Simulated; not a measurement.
The system is TiP.

```
Ti P
1.0
     0.00000    2.77530    2.77530
     2.77530    0.00000    2.77530
     2.77530    2.77530    0.00000
Ti P
1 1
Direct
  0.50000 0.50000 0.50000
  0.25000 0.25000 0.25000
```

The cell was built by a generator and needn't be a form met in nature.

- Program: an electronic-structure code
- Task: single point
- Functional: PBE
- Potentials or basis: built-in PAW
- Cutoff: 420 eV (not typed: the program's choice for these potentials)
- k mesh: 8 × 8 × 8
- Occupations: fermi-dirac, width 0.05 eV
- Spin: no spin polarisation

On this cell: pressure 0.0 GPa; largest force zero by symmetry; band gap on the k mesh none (metal or under the smearing width).

The same run follows on a disturbed copy (atoms moved at random, drawn with an rms of 0.05 Å):

```
CELL_PARAMETERS angstrom
0.00000 2.77530 2.77530
2.77530 0.00000 2.77530
2.77530 2.77530 0.00000
ATOMIC_POSITIONS crystal
Ti 0.50765 0.51375 0.49356
P 0.24512 0.24574 0.26467
```

Problem. What does the disturbed cell give?

Solution. The energy (extrapolated to zero smearing) moves by +17.4 meV/atom; pressure 0.3 GPa; largest force 0.803 eV/Å; band gap on the k mesh none (metal or under the smearing width).

Forces on the atoms (eV/Å):
```
Ti   0.029  0.202 -0.776
P   -0.029 -0.202  0.776
```

Stress tensor (GPa, compression positive):
```
 0.49 -3.66  0.99
-3.66  0.46  0.25
 0.99  0.25  0.06
```

Run times: of two timed runs behind this (PBE single point; inputs of 2 atoms), the shorter needed 1.2 s of wall time and the longer 7.5 s, on one thread of Intel Xeon at 2.3 GHz. Launch command: `dft run input.yaml --threads 1 --pin off --max-ram 3584MiB --backend cpu --events-out ev --progress --plain --runs-dir out`. The hosts were shared, so the times are rough. The program was a development build.
